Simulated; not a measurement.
Theory: DFT PBE, scalar-relativistic, plane waves, PAW. Settings: cutoff 420 eV, Γ-centred meshes spaced at most about 0.3 Å⁻¹, and about 0.25 Å⁻¹ or finer for metals (2π included), Gaussian smearing. No spin polarisation.

Temperature and zero-point effects are left out.

**Question.** Order these relaxed structures of Mg3ZnTe4 by energy, lowest first, with the energy over the lowest of them.
A.

Space group Pm-3m (No. 221). a = 5.933 Å, b = 5.933 Å, c = 5.933 Å, α = 90.00°, β = 90.00°, γ = 90.00°
```csv
atom,site,symmetry,x,y,z
Mg,3c,4/mm.m,0.5000,0.0000,0.5000
Zn,1a,m-3m,0.0000,0.0000,0.0000
Te,1b,m-3m,0.5000,0.5000,0.5000
Te,3d,4/mm.m,0.0000,0.5000,0.0000
```

B.

Space group P-4m2 (No. 115). a = 4.533 Å, b = 4.533 Å, c = 12.924 Å, α = 90.00°, β = 90.00°, γ = 90.00°
| atom | site | symmetry | x | y | z |
| --- | --- | --- | --- | --- | --- |
| Mg | 2e | 2mm. | 0.0000 | 0.0000 | 0.7566 |
| Mg | 1c | -4m2 | 0.5000 | 0.5000 | 0.5000 |
| Zn | 1b | -4m2 | 0.5000 | 0.5000 | 0.0000 |
| Te | 2g | 2mm. | 0.5000 | 0.0000 | 0.6283 |
| Te | 2g | 2mm. | 0.5000 | 0.0000 | 0.1149 |

**Answer.** B (0 meV/atom), A (129 meV/atom). Counting Te atoms around Mg and Zn (those within 1.25 times the shortest such distance or 1.15 times the sum of covalent radii): B has Mg 4, Zn 4; A has Mg 6, Zn 6. Both come from invented guesses. Shaken at random and relaxed again, B came back.

Spin–orbit coupling, which can matter for Te, is left out. Cells without such a test can be saddle points. Some candidate types were left out of the draw beforehand, so a known form may be missing.
